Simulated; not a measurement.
Crystal: CuO.

```
Cu O
1.0
     3.42205    0.00000    0.00000
     0.00000    3.42205    0.00000
     0.00000    0.00000    4.26046
Cu O
2 2
Cartesian
  0.0000 1.7110 0.0000
  1.7110 0.0000 2.1302
  0.0000 0.0000 1.0651
  0.0000 0.0000 3.1953
```

Measurements of this composition are mostly on another form, of space group No. 15.

| Item | Value |
| --- | --- |
| Program | unnamed code |
| Task | relaxation of cell and atoms |
| Functional | PBE |
| Potentials or basis | all-electron LAPW, scalar-relativistic |
| Basis error allowed | 0.002 eV/atom |
| k mesh | 6 × 6 × 5 |
| Occupations | fermi-dirac, width 0.05 eV |
| Spin | no spin polarisation |

At the start: volume 12.47 Å³/atom.

Problem. How do energy, volume and symmetry change on relaxing?

Solution. Over 10 steps the energy falls by 372.9 meV/atom and the volume is 11.20 Å³/atom (-10.2 %); space group P4_2/mmc (No. 131, to 0.05 Å).

The path:
| step | energy change (eV) | largest force (eV/Å) | volume (Å³) |
| --- | --- | --- | --- |
| 1 | 0.0000 | 0.0000 | 49.89 |
| 2 | -0.5444 | 0.0000 | 49.43 |
| 3 | -1.0917 | 0.0000 | 46.49 |
| 4 | -1.3532 | 0.0000 | 45.92 |
| 5 | -1.4710 | 0.0000 | 44.66 |
| 6 | -1.4775 | 0.0000 | 44.85 |
| 7 | -1.4775 | 0.0000 | 44.86 |
| 8 | -1.4913 | 0.0000 | 44.86 |
| 9 | -1.4916 | 0.0000 | 44.80 |
| 10 | -1.4916 | 0.0000 | 44.80 |

Final structure:
```cif
data_structure
_symmetry_space_group_name_H-M 'P 1'
_symmetry_Int_Tables_number 1
_cell_length_a 2.9496
_cell_length_b 2.9496
_cell_length_c 5.1496
_cell_angle_alpha 90.000
_cell_angle_beta 90.000
_cell_angle_gamma 90.000
_cell_volume 44.80
loop_
_atom_site_label
_atom_site_type_symbol
_atom_site_fract_x
_atom_site_fract_y
_atom_site_fract_z
_atom_site_occupancy
Cu1 Cu 0.00000 0.50000 0.00000 1
Cu2 Cu 0.50000 0.00000 0.50000 1
O1 O 0.00000 0.00000 0.25000 1
O2 O 0.00000 0.00000 0.75000 1
```

Caveat: the k mesh is thin for a metal, which can move the energy by tens of meV per atom; the run has no spin polarisation.

Timing: the PBE cell relaxation behind this (4 atoms in its input) took 67 s (wall time) on 2 threads of Arm Neoverse V1, with a peak memory of 0.42 GiB. Command: `dft run input.yaml --threads 2 --pin off --max-ram 6144MiB --backend cpu --events-out ev --progress --plain --runs-dir out`. The host was shared with other jobs. The program was a development build.
